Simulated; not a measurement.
## Stability checks on a candidate for Tl2Br3

The structure comes from a generated guess, relaxed at this level; another structure or a mixture of phases may lie lower.

Level of theory: DFT PBE, scalar-relativistic, plane waves, PAW. The final run on the 5-atom cell used 420 eV, a Γ-centred 8×8×8 mesh, 0.10 eV smearing and no spin polarisation.

Space group Pm-3m (No. 221). a = 5.806 Å, b = 5.806 Å, c = 5.806 Å, α = 90.00°, β = 90.00°, γ = 90.00°
```csv
atom,site,symmetry,x,y,z
Tl,1b,m-3m,0.5000,0.5000,0.5000
Tl,1a,m-3m,0.0000,0.0000,0.0000
Br,3c,4/mm.m,0.0000,0.5000,0.5000
```

Energies over the elements count from the elements' standard structures at the same level, with no fitted energy shifts. The references include crystalline Br.

Q: These tests were run: energy against the elements; phonons at Γ. What do they show?

A:

```
                       test                            result
energy against the elements                     −0.64 eV/atom
               phonons at Γ  imaginary modes down to 38i cm⁻¹
```

It fails one test: phonons at Γ. So it isn't even a local minimum.

Spin–orbit coupling, which can matter for Tl, is left out. An odd number of electrons in the primitive cell allows no gap without spin; a larger cell or a magnetic state could open one. The reference form of Br is held partly by dispersion forces, which this level lacks. The run for the phonons used an 8×8×8 k mesh and Fermi–Dirac smearing of 0.15 eV.

Wall times, where recorded: PBE single point (5 atoms), 4 s; PBE cell relaxation (5 atoms), 31 s; PBE phonon run, 6.2 min. They ran on one thread of Arm Neoverse V1. Launch command: `dft run input.yaml --threads 1 --pin off --max-ram 3072MiB --backend cpu --events-out ev --progress --plain --runs-dir out`. Each time covers all that its run computed. The hosts were shared, so the times are rough. The program was a development build.
